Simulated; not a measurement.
The elements of this relaxed trial crystal are hidden behind letters.

```
lattice vectors (Å)
   3.3422    0.0000    0.0000
  -1.6711    2.8944    0.0000
   0.0000    0.0000    6.6270
fractional positions
X 0.0000 0.0000 0.2380
X 0.0000 0.0000 0.7620
Z 0.3333 0.6667 0.5000
Q 0.3333 0.6667 0.0000
```

The calculation used an electronic-structure code, DFT PBE, scalar-relativistic, plane waves, PAW. The final run on the 4-atom cell used 420 eV, a Γ-centred 12×12×6 mesh, 0.10 eV smearing and no spin polarisation.

- Space group: P-6m2 (No. 187)
- Conventional cell: a = 3.342 Å, c = 6.627 Å
- Volume per atom: 16.03 Å³
- Density: 5.36 g/cm³
- Energy over the elements: −1.31 eV/atom
- Gap on the 12×12×6 mesh of the 4-atom cell: 0 eV (the bands overlap slightly)

Energies are uncorrected and count from the elements' standard states at the same level.

Task: X is a d-block element of period 4, Z is a p-block element of period 4 and Q is a p-block element of period 3. Which elements are they?

Result: X = Ti, Z = Se, Q = S, so the formula is Ti2SeS. Density times volume gives a mean mass of 5.36 × 16.03/1.6605 = 51.7 u per atom, and this set has 51.7 u. Around Ti lie 3 S at 2.49 Å and 3 Se at 2.60 Å; Se is surrounded by 6 Ti at 2.60 Å; S has 6 Ti at 2.49 Å. Other sets within the hints have nearly the same mass, so mass alone doesn't settle it; this one was computed.

The zero gap may come from the functional, which often closes small gaps, or the cell may be a true semimetal. A later test with randomly moved atoms came back to the same energy, though modes that don't fit the test's cell weren't probed.

Of two of the runs behind this (PBE cell relaxation; inputs of 4 atoms), the shorter took 49 s of wall time and the longer 91 s, on one thread of Intel Xeon at 2.5 GHz (Skylake/Cascade Lake). Launch command: `dft run input.yaml --threads 1 --pin off --max-ram 2560MiB --backend cpu --events-out ev --progress --plain --runs-dir out`. The hosts were shared with other jobs. The program was a development build.
